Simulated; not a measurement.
This log comes from an electronic-structure code, run on AlIn2As3, ordered on the zincblende lattice (I-4m2) with 6 atoms a cell. The cell was relaxed beforehand with r2SCAN.

The cell given to it:
```
CELL_PARAMETERS angstrom
-2.10515 2.10515 8.95590
2.10515 -2.10515 8.95590
2.10515 2.10515 -8.95590
ATOMIC_POSITIONS crystal
Al 0.00000 0.00000 0.00000
As 0.42580 0.92580 0.50000
In 0.33741 0.33741 0.00000
As 0.75000 0.25000 0.50000
In 0.66259 0.66259 0.00000
As 0.07420 0.57420 0.50000
```

The output, standing remarks left out:
```
scf.n_extra_bands = 5 over 37 filled bands (N_el = 74.0): the run solves 42 bands
Pseudopotential: Al, paw, valence charge 3, recommended cutoff 500 eV (meta_gga)
Pseudopotential: As, paw, valence charge 15, recommended cutoff 500 eV (meta_gga)
Pseudopotential: In, paw, valence charge 13, recommended cutoff 500 eV (meta_gga)
Functional definition: r2SCAN
Crystal: 6 atoms, lattice volume = 158.758 Å³
Basis set: ecut = 500 eV, 4057 PW (Γ), FFT grids on a1−a2, a2, a1+a3
Bands: 42, of which v1, the nominal top of the filled ones, is band 37 counted from 1 (36 counted from 0)
Symmetry: 8 space group operations
Space group: I-4m2 (ITA 119)
k-points: 59 of 512 (time reversal used)
SCF 1 converged in 8 iterations: F = -26360.514286 eV  dr2 = 2.43e-8
Free energy (F): -26360.514286 eV
Fermi energy:    7.016637 eV
--- Per-component energies (eV) ---
  E_band       = -955.535186
  E_kinetic    = 818.844650
  E_local      = -8917.720369
  E_nonlocal   = -1264.391240
  E_hartree    = 4423.988267
  E_xc         = -660.619922
  E_vxc        = -496.577060
  E_paw        = -14387.429427
  E_vpaw       = 27.272386
  E_vtau       = 29.061099
  E_ewald      = -6370.685002
  E_core_change = -2.501240
--- Forces (eV/Å), atoms counted from 1 ---
  atom   1  Al      0.00000      0.00000      0.00000
  atom   2  As      0.00000      0.00000    -0.00030
  atom   3  In      0.00000      0.00000    -0.00092
  atom   4  As      0.00000      0.00000      0.00000
  atom   5  In      0.00000      0.00000      0.00092
  atom   6  As      0.00000      0.00000      0.00030
--- Stress (GPa, compression-positive) ---
       -0.001656       0.000000       0.000000
        0.000000      -0.001656       0.000000
        0.000000       0.000000      -0.005503
  P = ⅓ Tr σ = -0.0029 GPa (-0.029 kbar)
--- Band table (eV; the first three rows and the last of 59) ---
  k-point 0: bands = […, 4.7430, 5.3429, 5.3429, 6.8049, 7.0166, 7.0166, 7.7996, 9.0827, 9.3279, 9.8620, …]
  k-point 1: bands = […, 4.4526, 5.0826, 5.2604, 5.4965, 6.3939, 6.5288, 9.3836, 9.8691, 10.3127, 10.6791, …]
  k-point 2: bands = […, 3.7825, 3.7877, 5.3624, 5.3699, 5.5519, 5.7614, 9.6510, 9.9409, 10.2612, 10.9885, …]
  k-point 58: bands = […, 4.5514, 4.9271, 6.0274, 6.0274, 6.3691, 6.3691, 8.7085, 9.3518, 10.0208, 10.0391, …]
```

bands.tsv, columns around the gap (it counts bands from 0):
```tsv
# k_distance	band_32	band_33	band_34	band_35	band_36	band_37	band_38	band_39	band_40
# fermi_ev = 7.016637
# [0, 0, 0] at k_distance = 0.000000
# [0, 0, 0.5] at k_distance = 1.055241
# [0.25, 0.25, 0.25] at k_distance = 1.230633
# [0, 0.5, 0] at k_distance = 1.976801
# [0.5, 0.5, -0.5] at k_distance = 2.743305
# [0.2638130142, 0.7361869858, -0.2638130142] at k_distance = 3.448246
# [-0.2638130142, 0.2638130142, 0.2638130142] at k_distance = 3.808591
# [-0.0276260284, 0.0276260284, 0.5] at k_distance = 4.513532
# [0.5, 0.5, -0.0276260284] at k_distance = 4.873877
# levels_relative_to = fermi_ev
0.000	-1.674	-1.674	-0.212	0.000	0.000	0.783	2.066	2.311	2.845
1.055	-2.876	-2.781	-2.748	-2.319	-2.303	1.799	2.261	3.380	3.464
1.231	-2.886	-2.683	-2.520	-2.449	-2.393	2.231	2.291	2.447	3.180
1.977	-2.343	-1.567	-0.993	-0.836	-0.728	1.574	2.724	2.997	4.651
2.743	-2.090	-0.989	-0.989	-0.648	-0.648	1.692	2.335	3.004	3.022
3.448	-1.580	-1.452	-1.301	-0.865	-0.689	1.840	2.103	3.102	4.739
3.809	-1.580	-1.452	-1.301	-0.865	-0.689	1.840	2.103	3.102	4.739
4.514	-2.911	-2.738	-2.679	-2.343	-2.321	1.852	2.310	3.394	3.474
4.874	-2.911	-2.738	-2.679	-2.343	-2.321	1.852	2.310	3.394	3.474
```
In order the rows are Γ, X, P, N, M, S, S₀, R, G.

Question: Which of these blocks stood in the input: relax, gw, phonons, dielectric, magnetization (spin_orbit)?

Answer: None of them. A single point prints forces and stress when the output block asks for them.

Question: Which k mesh was typed?

Answer: 8×8×8, Γ-centred.

Question: How were the bands filled?

Answer: Fixed occupations.

Command: `dft run input.yaml --threads 2 --pin off --max-ram 18432MiB --backend cpu --events-out ev --progress --plain --runs-dir out`. Wall time 44 s on 2 threads of AMD EPYC 7R13 Processor (Zen 3), with other jobs on the host, load about 1.4 per core; peak host memory 1.1 GiB.

Note: simulated data, non-magnetic, for a generated structure that need not be the stable one.

No spin-orbit coupling is included; it can move band edges with weight on the heavy atoms by tenths of an eV.
